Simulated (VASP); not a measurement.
# GaO2 (P2_1/c) in VASP: reference runs

Aim: a first look at GaO2 with PBE, on the cell as given.

Everything below comes from runs of VASP 6.6.1. Logs are shortened: lines on timing, memory, paths and dates and some standing lists are left out, and cuts for length are marked.

## Step 1: The crystal as given

The structure is monoclinic, space group P2_1/c (No. 14). The conventional cell has a = 3.618 Å, b = 4.745 Å, c = 5.636 Å, α = 90.00°, β = 122.07°, γ = 90.00°. Ga (site symmetry -1) has 4 O at 2.01 to 2.03 Å as nearest neighbours. O (site symmetry 1) has 2 Ga at 2.01 to 2.03 Å as nearest neighbours.

The cell was built by a generator and needn't be a form met in nature.

## Step 2: Single point, PBE

Contents of INCAR:

```
SYSTEM = GaO2
PREC = Accurate ; ENCUT = 520
EDIFF = 1E-7 ; ISMEAR = -1
SIGMA = 0.05 ; LREAL = .FALSE.
LASPH = .TRUE. ; NELM = 80
ALGO = Normal ; ISIF = 2
LWAVE = .FALSE. ; LCHARG = .FALSE.
GGA = PE ; NBANDS = 34
```

Contents of KPOINTS:

```
regular mesh
0
G
  9 6 6
  0 0 0
```

Contents of POSCAR:

```
GaO2
1.0
    3.6179478800      0.0000000000      0.0000000000
    0.0000000000      4.7447739800      0.0000000000
   -2.9922132700      0.0000000000      4.7761080000
Ga O
2 4
Direct
    0.0000000000      0.5000000000      0.5000000000
    0.0000000000      0.0000000000      0.0000000000
    0.2501110700      0.1994089000      0.7974136500
    0.7498889300      0.6994089000      0.7025863500
    0.2501110700      0.3005911000      0.2974136500
    0.7498889300      0.8005911000      0.2025863500
```

Potentials or basis: VASP PAW PBE potentials, release 64 (Ga_d, O).

Run with:

```sh
cat potpaw_PBE.64/Ga_d/POTCAR potpaw_PBE.64/O/POTCAR > POTCAR
mpirun -np 1 vasp_std > vasp.out
```

OUTCAR:

```text
SYSTEM = GaO2
   PREC = Accurate
   ENCUT = 520
   EDIFF = 1E-7
   ISMEAR = -1
   LREAL = .FALSE.
   LASPH = .TRUE.
   NELM = 80
   ISIF = 2
   GGA = PE

 ion  position               nearest neighbor table
   1  0.000  0.500  0.500-   3 2.01   6 2.01   5 2.03   4 2.03
   2  0.000  0.000  0.000-   4 2.01   5 2.01   3 2.03   6 2.03
   3  0.250  0.199  0.797-   1 2.01   2 2.03
   4  0.750  0.699  0.703-   2 2.01   1 2.03
   5  0.250  0.301  0.297-   2 2.01   1 2.03
   6  0.750  0.801  0.203-   1 2.01   2 2.03

  LATTYP: Found a simple monoclinic cell.
 ALAT       =     3.6179478800
 B/A-ratio  =     1.3114544867
 C/A-ratio  =     1.3313965817
 COS(beta)  =    -0.1299033746

  Lattice vectors:

 A1 = (   3.6179478800,   0.0000000000,   0.0000000000)
 A2 = (   0.0000000000,  -4.7447739800,   0.0000000000)
 A3 = (  -0.6257346100,   0.0000000000,  -4.7761080000)

Analysis of symmetry for initial positions (statically):
=====================================================================
 Subroutine PRICEL returns:
 Original cell was already a primitive cell.

 Routine SETGRP: Setting up the symmetry group for a
 simple monoclinic supercell.

 Subroutine GETGRP returns: Found  4 space group operations
 (whereof  2 operations were pure point group operations)
 out of a pool of  4 trial point group operations.

The static configuration has the point symmetry S_2 .
 The point group associated with its full space group is C_2h.

Analysis of symmetry for dynamics (positions and initial velocities):
=====================================================================
 Subroutine PRICEL returns:
 Original cell was already a primitive cell.

 Routine SETGRP: Setting up the symmetry group for a
 simple monoclinic supercell.

 Subroutine GETGRP returns: Found  4 space group operations
 (whereof  2 operations were pure point group operations)
 out of a pool of  4 trial point group operations.

The dynamic configuration has the point symmetry S_2 .
 The point group associated with its full space group is C_2h.

 Subroutine INISYM returns: Found  4 space group operations
 (whereof  2 operations are pure point group operations),
 and found     1 'primitive' translations

----------------------------------------------------------------------------------------

                                     Primitive cell

  volume of cell :      81.9883

  direct lattice vectors                    reciprocal lattice vectors
[... 99 lines left out ...]
   IBRION =     -1    ionic relax: 0-MD 1-quasi-New 2-CG
   NFREE  =      0    steps in history (QN), initial steepest desc. (CG)
   ISIF   =      2    stress and relaxation
   ISYM   =      2    0-nonsym 1-usesym 2-fastsym
   POTIM  = 0.5000    time-step for ionic-motion
   TEBEG  =    0.0;   TEEND  =   0.0 temperature during run
   PSTRESS=    0.0 pullay stress
   NELECT =      50.0000    total number of electrons
   NUPDOWN=      -1.0000    fix difference up-down
   EMIN   =  10.00;   EMAX   =-10.00  energy-range for DOS
   EFERMI =   0.00;   METHOD = LEGACY
   ISMEAR =    -1;   SIGMA  =   0.05  broadening in eV -4-tet -1-fermi 0-gaus
   EFERMI_NEDOS =   21; number of points for ismear=-14 and -15
   IALGO  =     38    algorithm
   IMIX   =      4    mixing-type and parameters
     AMIX     =   0.40;   BMIX     =  1.00
     AMIX_MAG =   1.60;   BMIX_MAG =  1.00
  volume/ion in A,a.u.               =      13.66        92.21
  Fermi-wavevector in a.u.,A,eV,Ry     =   1.388292  2.623492 26.223255  1.927355
  Thomas-Fermi vector in A             =   2.512432
   LORBIT       =      0    0 simple, 1 ext, 2 COOP (PROOUT), +10 PAW based schemes
   GGA     = PE    functional components
   LHFCALC =     F    Hartree Fock is set to
   AEXX    =    0.0000 exact exchange contribution
   IVDW    =     0    specifies the selected vdW correction
   LEPSILON=     F    determine dielectric tensor
   LRPA    =     F    only Hartree local field effects (RPA)
 non-spin polarized calculation
  energy-cutoff  :      520.00
  volume of cell :       81.99
 maximum number of plane-waves:      2232
   NGX = 13   NGY = 17   NGZ = 21

 number of electron      49.9999984 magnetization

 Free energy of the ion-electron system (eV)
  ---------------------------------------------------
  ext. energy  EPLUGINS =         0.00000000
  ---------------------------------------------------
  free energy    TOTEN  =       -30.38101257 eV

  energy without entropy =      -30.28557864  energy(sigma->0) =      -30.33329561

 E-fermi :   0.4601     XC(G=0): -10.0091

 val. band max:        0.4599352225   @ k =   0.0000   0.5000   0.1667
 cond. band min:       0.4601370699   @ k =   0.3333   0.3333  -0.0000
 fundamental gap:      0.0002018474
 Fermi energy:         0.4601314256

 k-point     1 :       0.0000    0.0000    0.0000
  band No.  band energies     occupation
      1     -16.7278      2.00000
      2     -15.6754      2.00000
      3     -15.4227      2.00000
      4     -15.3926      2.00000
      5     -12.4616      2.00000
      6     -12.4342      2.00000
[... 877 lines left out ...]
     33      12.9745      0.00000
     34      13.3110      0.00000

 [... further k-points ...]

------------------------ aborting loop because EDIFF is reached ----------------------------------------

  FORCE on cell =-STRESS in cart. coord.  units (eV):
  Direction    XX          YY          ZZ          XY          YZ          ZX
  --------------------------------------------------------------------------------------
  -------------------------------------------------------------------------------------
  Total      -12.5026624     -7.8259094     -8.0172877      0.0000000      0.0000000      1.4882519
  in kB     -244.3211768   -152.9302588   -156.6700837      0.0000000      0.0000000     29.0827215
  external PRESSURE =    -184.6405065 kB  Pullay stress =       0.0000000 kB

 VOLUME and BASIS-vectors are now :
 -----------------------------------------------------------------------------
  energy-cutoff  :      520.00
  volume of cell :       81.99
      direct lattice vectors                 reciprocal lattice vectors
     3.617947880  0.000000000  0.000000000     0.276399781  0.000000000  0.173163398
     0.000000000  4.744773980  0.000000000     0.000000000  0.210758195  0.000000000
    -2.992213270  0.000000000  4.776108000     0.000000000  0.000000000  0.209375500

 POSITION                                       TOTAL-FORCE (eV/Angst)
 -----------------------------------------------------------------------------------
     -1.49611      2.37239      2.38805        -0.000000      0.000000      0.000000
      0.00000      0.00000      0.00000        -0.000000      0.000000      0.000000
     -1.48114      0.94615      3.80853        -0.071937      0.154678     -0.044958
      0.61077      3.31854      3.35563         0.071937      0.154678      0.044958
      0.01496      1.42624      1.42048        -0.071937     -0.154678     -0.044958
      2.10688      3.79862      0.96757         0.071937     -0.154678      0.044958
 -----------------------------------------------------------------------------------
    total drift:                               -0.000000      0.000000      0.000000

  FREE ENERGIE OF THE ION-ELECTRON SYSTEM (eV)
  ---------------------------------------------------
  free  energy   TOTEN  =       -30.3810125694 eV

  energy  without entropy=      -30.2855786439  energy(sigma->0) =      -30.33329561
```

stdout:

```text
POSCAR found type information on POSCAR GaO
 POSCAR found :  2 types and       6 ions
 scaLAPACK will be used
 LDA part: xc-table for (Slater+PW92), standard interpolation
 POSCAR, INCAR and KPOINTS ok, starting setup
 FFT: planning ... GRIDC
 FFT: planning ... GRID_SOFT
 FFT: planning ... GRID
 WAVECAR not read
 entering main loop
```

Run time: 2.6 min. Hardware: 1 thread of Intel Xeon 6975P-C (Granite Rapids), shared host; peak memory 0.36 GiB.

Results:

```yaml
Free_energy: -30.3810 eV
Pressure: -18.5 GPa
Largest_force: 0.176 eV/Å
Band_gap_on_the_k_mesh: none (metal or under the smearing width)
```

Forces in eV/Å, atoms in the order of the input:
```
Ga   0.000  0.000  0.000
Ga   0.000  0.000  0.000
O   -0.072  0.155 -0.045
O    0.072  0.155  0.045
O   -0.072 -0.155 -0.045
O    0.072 -0.155  0.045
```

Caveat: so large a pressure means that the cell lies far from this level's equilibrium, or that cutoff or potentials fall short.
